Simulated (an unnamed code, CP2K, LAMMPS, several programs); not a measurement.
Energy against volume for Zn4Te3S as one 8-atom ordering (P-43m) on the zincblende lattice, at fixed shape and fractional coordinates, computed by several methods (PBE and r2SCAN, where shown, with plane waves in the unnamed code); the cell shown is that of r2SCAN. With free coordinates or axes held, a curve is too stiff, and on another method's shape its minimum isn't the method's own volume. The symmetry is P-43m (No. 215, cubic); a = 5.936 Å in the conventional setting, 26.14 Å³ an atom. Around S lie 4 Zn at 2.41 Å; around Zn lie 1 S at 2.41 Å and 3 Te at 2.63 Å; around Te lie 4 Zn at 2.63 Å. Values at 0 K without nuclear motion; spin polarisation is off, and the phase may be a hypothetical one. Energies count from each curve's lowest point; fits are third-order Birch-Murnaghan.

```xyz
8
Lattice="5.9356 0.0000 0.0000 0.0000 5.9356 0.0000 0.0000 0.0000 5.9356" Properties=species:S:1:pos:R:3 pbc="T T T"
S     0.0000    0.0000    0.0000
Zn    4.5470    4.5470    4.5470
Te    2.9678    2.9678    0.0000
Zn    1.3886    1.3886    4.5470
Te    2.9678    0.0000    2.9678
Zn    1.3886    4.5470    1.3886
Te    0.0000    2.9678    2.9678
Zn    4.5470    1.3886    1.3886
```

CdTeZnSeHgS0.sw (LAMMPS), on the shape of its own relaxed cell:
```
V (Å³/atom)  E (meV/atom)
     24.519         27.12
     25.302          6.11
     26.084          0.00
     26.867          5.09
     27.649         18.85
```
The fit gives a pressure derivative B′ of 8.1, outside the usual 2 to 7: a trait of the method or a rough curve, so no modulus is quoted.

PBE/DZVP (CP2K), on the shape of the cell shown:
```csv
V (Å³/atom),E (meV/atom)
23.003,143.15
24.572,52.54
26.140,10.21
27.709,0.00
29.277,24.24
```
The points scatter about a smooth fit, so no fit is quoted.

PBE, on the shape of its own relaxed cell:

| V (Å³/atom) | E (meV/atom) |
| --- | --- |
| 25.343 | 16.62 |
| 26.152 | 3.97 |
| 26.961 | 0.00 |
| 27.770 | 3.35 |
| 28.578 | 12.89 |

V₀ = 26.97 Å³ an atom and B₀ = 48 GPa.

Q: r2SCAN, on the shape of its own relaxed cell, gives
```
V (Å³/atom)  E (meV/atom)
     24.572         18.04
     25.356          4.22
     26.140          0.00
     26.924          3.88
     27.709         14.67
```
What equilibrium volume and bulk modulus follow?

A: V₀ = 26.14 Å³ an atom and B₀ = 55 GPa.

PBE/SZV (CP2K), on the shape of the cell shown:
```tsv
V (Å³/atom)	E (meV/atom)
23.003	175.63
24.572	66.88
26.140	14.12
27.709	0.00
29.277	24.61
```
The points scatter about a smooth fit, so no fit is quoted.

Wall-clock times with 8 atoms in the input, where recorded: PBE single point in the unnamed code (5 runs), 5.6 to 6.8 s each on 2 threads; r2SCAN single point in the unnamed code (5 runs), 12 to 13 s each on 2 threads. They ran on Arm Neoverse V1. Each time covers all that its run computed. The hosts were shared, so the times are rough. The unnamed code was a development build.
